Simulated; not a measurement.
Method: DFT PBE, scalar-relativistic, plane waves, PAW. Each cell gets a short relaxation within its symmetry: 420 eV, a coarse mesh through Γ, smearing of 0.2 eV, at most 16 steps to 0.08 eV/Å and 0.8 GPa. No spin polarisation. Energies are free energies per atom, good to about 0.1 eV/atom between metallic cells, end volumes are rough, and groups of ends are read at 0.1 Å.

Two trial cells of Ta6Mo, not yet relaxed:

A.

```yaml
crystal:
  lattice:
    - [-3.40605, 3.40605, 3.40605]
    - [3.40605, -3.40605, 3.40605]
    - [3.40605, 3.40605, -3.40605]
  atoms:
    - { symbol: Ta, position: [0.00000, 0.29139, 0.29139] }
    - { symbol: Ta, position: [0.00000, 0.70861, 0.70861] }
    - { symbol: Ta, position: [0.29139, 0.00000, 0.29139] }
    - { symbol: Ta, position: [0.70861, 0.00000, 0.70861] }
    - { symbol: Ta, position: [0.29139, 0.29139, 0.00000] }
    - { symbol: Ta, position: [0.70861, 0.70861, 0.00000] }
    - { symbol: Mo, position: [0.00000, 0.00000, 0.00000] }
```

B.

```yaml
crystal:
  lattice:
    - [3.29341, 1.90145, 3.50144]
    - [-3.29341, 1.90145, 3.50144]
    - [0.00000, -3.80290, 3.50144]
  atoms:
    - { symbol: Ta, position: [0.70858, 0.29142, 0.00000] }
    - { symbol: Ta, position: [0.00000, 0.70858, 0.29142] }
    - { symbol: Ta, position: [0.29142, 0.00000, 0.70858] }
    - { symbol: Ta, position: [0.29142, 0.70858, 0.00000] }
    - { symbol: Ta, position: [0.00000, 0.29142, 0.70858] }
    - { symbol: Ta, position: [0.70858, 0.00000, 0.29142] }
    - { symbol: Mo, position: [0.50000, 0.50000, 0.50000] }
```

Task: Does the order of the two change on relaxation?

Result: As given, A is lower by 0.98 eV/atom. Relaxed, B is lower by 1.03 eV/atom, so the order turns round. A goes from Im-3m at 22.6 Å³/atom to Im-3m at 25.2 Å³/atom and gains 2.36 eV/atom. B goes from R-3m at 18.8 Å³/atom to R-3m at 21.7 Å³/atom and gains 4.37 eV/atom. The closest pair in A goes from Ta–Mo at 1.98 Å to Ta–Ta at 2.34 Å. The closest pair in B goes from Ta–Ta at 1.92 Å to Ta–Ta at 2.61 Å. At the end: counting all near atoms (those within 1.25 times the shortest distance at each site), A has Ta 2, Mo 6 and B has Ta 7, Mo 12. The lowest end among all the guesses of this search lies 1.26 eV/atom under the better of the two.

These runs have no spin–orbit coupling, which can matter for Ta.

Of two of the runs behind this (PBE cell relaxation; inputs of 7 atoms), the shorter needed 32 s of wall time and the longer 33 s, on one thread of Arm Neoverse V2. Launch command: `dft run input.yaml --threads 1 --pin off --max-ram 2560MiB --backend cpu --events-out ev --progress --plain --runs-dir out`. The hosts were shared, so the times are rough. The program was a development build.
